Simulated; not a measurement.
**Structures of KIr3: which is lowest?**

Plane-wave DFT with scalar-relativistic PAW potentials, cutoff 420 eV, Γ-centred meshes chosen by cell and gap, Gaussian smearing with energies taken to zero width. Every cell was relaxed (cell and atoms) in a run of its own, within the symmetry of its start. Functional: PBE.

Relaxed structures (starts from databases or built by putting these elements on another compound's sites):
A. Pm-3m, 4 atoms in the computed cell, a = 4.068 Å; sites (symmetry × multiplicity) K m-3m × 1, Ir 4/mm.m × 3; start: built
B. Pm-3n, 8 atoms in the computed cell, a = 5.203 Å; sites (symmetry × multiplicity) K m-3. × 2, Ir -4m.2 × 6; start: built

Q: Rank them by energy. Could pressure change the order?

A:
```csv
structure,group,E − E(lowest) (meV/atom),V (Å³/atom),gap on mesh (eV)
A,Pm-3m,0.0,16.83,0.00
B,Pm-3n,357,17.60,0.00
```

A is lowest, 357 meV/atom under B. The lowest is also the densest of these, so pressure wouldn't bring one of the others in at first order. Other structures may lie lower than all of these, and vibrations aren't counted.

Spin-orbit coupling is left out, which matters for the bands of heavy elements.

Timing: of two timed runs behind this (PBE cell relaxation; inputs of 4 to 8 atoms), the shorter took 37 s of wall time and the longer 75 s, on one thread of Arm Neoverse V2. Launch command: `dft run input.yaml --threads 1 --pin off --max-ram 2560MiB --backend cpu --events-out ev --progress --plain --runs-dir out`. The hosts were shared with other jobs. The program was a development build.
